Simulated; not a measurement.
System: LuN (rock salt type), 2 atoms in the cell.

```xyz
2
Lattice="0.0000 2.3800 2.3800 2.3800 0.0000 2.3800 2.3800 2.3800 0.0000" Properties=species:S:1:pos:R:3 pbc="T T T"
Lu    0.0000    0.0000    0.0000
N     2.3800    2.3800    2.3800
```

All numbers below come from HSE06, plane waves, PAW datasets (generated hard set) (development build).

Cutoff 700 eV; exchange singularity: regularized; k-mesh 6×6×6 Γ-centred; Fermi–Dirac smearing of 0.02 eV; no spin polarisation; no spin–orbit coupling.

Question: How large is the gap on this mesh, is it direct, and where do the band edges lie (fractions of the reciprocal vectors of this cell)?

Answer: 0.89 eV, indirect from (0.000, 0.000, 0.000) to (0.000, -0.500, -0.500); the smallest direct gap is 1.63 eV.

Question: List the levels near the gap at (0.000, 0.000, 0.000), (0.000, 0.000, -0.500), (0.000, 0.167, -0.333), (0.000, 0.333, 0.333), (0.000, 0.333, -0.333), (0.000, -0.500, -0.500), in eV from the top of the valence band (v1 is the highest filled band, c1 the lowest empty one).

Answer: 
```csv
k,v4,v3,v2,v1,c1,c2,c3
"(0.000, 0.000, 0.000)",-5.44,0.00,0.00,0.00,4.48,4.48,4.48
"(0.000, 0.000, -0.500)",-5.44,-5.43,-2.91,-2.91,7.56,7.83,8.54
"(0.000, 0.167, -0.333)",-5.46,-4.61,-2.68,-2.34,6.05,7.40,7.67
"(0.000, 0.333, 0.333)",-5.50,-3.57,-0.81,-0.81,1.55,7.60,8.32
"(0.000, 0.333, -0.333)",-5.46,-3.84,-2.54,-2.24,4.98,7.43,8.65
"(0.000, -0.500, -0.500)",-5.48,-2.63,-0.74,-0.74,0.89,8.96,9.14
```

A gap read on the mesh is an upper bound of this method's gap, since the mesh can miss a band edge. Spin–orbit coupling is left out; with heavy elements it can shift the gap and split levels by tenths of an eV. Potentials made with PBE were used with another functional.
